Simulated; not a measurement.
The numbers come from plane-wave PAW DFT: PBE, no spin polarisation, 420 eV, 4×6×6 Γ-centred k points, fermi-dirac occupations (width 0.1 eV). Nothing was relaxed.

Computed maps in the lattice plane spanned by b (left to right, 6.33 Å, 19 points from zero) and c (bottom to top, 5.40 Å, 16 points from zero), 90° apart, at height 0.000 along a. The fields are smooth PAW ones with compensation charges, not the true ones near nuclei.

Valence density. Digits on a logarithmic scale: 0 up to 0.03 e/Å³, each further digit a factor of 1.6, 9 from 1.3 e/Å³ up:
```
9976431000000134679
7654321000000123456
4443211012210112344
2221110159951011122
1110000189981000011
0000000169961000000
0000000013310000000
0000000000000000000
1110000000000000011
3321000000000000123
5443200000000002344
7764310000000013467
9986421000000124689
9997531000000135799
9997531000000135799
9997531000000135799
```

ELF. Ten even steps from '0' (0.00) to '9' (1.00):
```
3444666521125666444
4445666400004666544
4455665000000566554
4445662039930266544
3334440089980044433
1122330069960033221
1111120004400021111
2211111000000111112
3333222100001222333
5544432100001234445
4555543100001345555
4445554210012455544
3344554210012455443
0134565310013565431
6034565421124565430
0144566421124665441
```

**Question.** The cell is LiBi. Which atoms lie within 0.2 Å of this plane, and where (fractions of b and c)?

**Answer.** Li at (0.50, 0.68), Bi at (0.00, 0.07). The whole cell:
```
Li Bi
1.0
     9.31640    0.00000    0.00000
     0.00000    6.33449    0.00000
     0.00000    0.00000    5.40244
Li Bi
2 2
Direct
  0.00000 0.50000 0.68300
  0.50000 0.00000 0.31700
  0.00000 0.00000 0.06800
  0.50000 0.50000 0.93200
```

Origin: a known structure type with other elements, at an estimated volume, so it need not be a known compound. Caveats: many states at the Fermi level without spin polarisation, so a magnetic state may lie lower.

Timing: the run behind this (4 atoms in its input) took 77 s of wall time on one thread (processor not recorded). The program was a development build.
